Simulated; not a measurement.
**GeSe: elastic constants from stress and strain**

```xyz
2
Lattice="0.0000 3.1724 3.1724 3.1724 0.0000 3.1724 3.1724 3.1724 0.0000" Properties=species:S:1:pos:R:3 pbc="T T T"
Ge    0.0000    0.0000    0.0000
Se    1.5862    1.5862    1.5862
```

Atoms are numbered in the order listed.

The cell was built from the zincblende type and relaxed in the same program, and has space group F-43m; it needn't be a known or the stable phase.

Computed with DFT, PBE, all-electron LAPW, scalar-relativistic.

The runs use a Γ-centred 10×10×10 k mesh, Fermi–Dirac smearing of 0.08 eV, basis error target 0.5 meV/atom, no spin polarisation.

The unstrained cell is at 0.02 GPa. Large strains and very small stresses are left out. Each strain is applied once, with fractional coordinates held (clamped ions), and σ below is the change of stress, positive in tension. One finite strain gives stress–strain coefficients at this pressure with an error of the order of the strain times third-order constants, a few per cent for each per cent of strain. In a metal the k mesh adds noise of tens of per cent to soft shears.

**Question.** Estimate the stiffness probed by this change, and the stress that it gives: x and y strained by -1 %, z held.

**Answer.** σxx = -0.71 GPa, σzz = -0.74 GPa and εxx = εyy = -0.0100, so C12 = σzz/(2εxx) = 37 GPa and C11 + C12 = σxx/εxx = 71 GPa.

**Question.** Estimate the stiffness probed by this change, and the stress that it gives: x and y strained by -1.5 %, z held.

**Answer.** σxx = -1.08 GPa, σzz = -1.15 GPa and εxx = εyy = -0.0150, so C12 = σzz/(2εxx) = 38 GPa and C11 + C12 = σxx/εxx = 72 GPa.

**Question.** What do those two numbers (x and y strained by -1 %, z held) give for C11, and is the cell stable to tetragonal shear?

**Answer.** C11 = 71 − 37 = 34 GPa and C11 − C12 = -3 GPa: too near zero for one strain to settle the sign.

Run times: 3 timed runs behind this (inputs of 2 atoms) took 42 to 63 s of wall time each, on one thread of Arm Neoverse V1 (where recorded). Some hosts were shared, and the program was a development build.
